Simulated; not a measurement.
Forms of Sr5AlO2: one energy to predict

Computed with an electronic-structure code, DFT PBE, scalar-relativistic, plane waves, PAW. All cells share a 420 eV cutoff and Γ-centred k meshes spaced at most about 0.3 Å⁻¹ (about 0.25 or finer for metals, 2π included). No spin polarisation.

Temperature and zero-point effects are left out. Rows are sorted by volume; energies count from the lowest form computed. Coordination counts Al or Sr atoms around O (for each partner element, those within 1.25 times its shortest distance or 1.15 times the sum of covalent radii, where it is the nearest in units of that sum or under 1.3).

```
row    form    source  atoms  coordination  V (Å³/atom)  gap on mesh (eV)  ΔE (meV/atom)
  1  P4/mmm  invented      8           O 6         27.1                 0             98
  2    Cmmm  invented      8           O 6         27.4                 0              0
  3   P-3m1  invented      8           O 6         29.2                 0             91
  4    Pmm2  invented      8           O 5         31.2                 0              ?
  5    I4/m  invented      8           O 4         38.4                 0             28
```

The cell of row 4:

```yaml
crystal:
  lattice:
    - [4.32505, 0.00000, 0.00000]
    - [0.00000, 5.21948, 0.00000]
    - [0.00000, 0.00000, 11.05421]
  atoms:
    - { symbol: Sr, position: [0.00000, 0.00000, 0.32073] }
    - { symbol: Sr, position: [0.00000, 0.50000, 0.78154] }
    - { symbol: Sr, position: [0.50000, 0.50000, 0.43661] }
    - { symbol: Sr, position: [0.50000, 0.00000, 0.64345] }
    - { symbol: Sr, position: [0.50000, 0.00000, 0.02694] }
    - { symbol: Al, position: [0.00000, 0.50000, 0.11982] }
    - { symbol: O, position: [0.50000, 0.50000, 0.66023] }
    - { symbol: O, position: [0.50000, 0.00000, 0.42868] }
```

Q: How far above the lowest form does the open row lie?

A: 68 meV/atom, which puts it above row 5 and below row 3. Counting Al or Sr atoms around O, row 4 has O 5 and the lowest form (row 2) has O 6.

An observed structure of this formula, if there is one, may be missing.

For metals, differences of a few meV/atom aren't resolved. In Cmmm, I4/m, Pmm2, P-3m1, P4/mmm an odd number of electrons in the primitive cell allows no gap without spin; a larger cell or a magnetic state could open one. A magnetic state wasn't ruled out in cells without spin, among them Cmmm, I4/m, Pmm2, P-3m1, P4/mmm. Cells relaxed within their symmetry can be saddle points. Some structure types and database cells were kept out of the candidates from the start, so a known form may be missing.
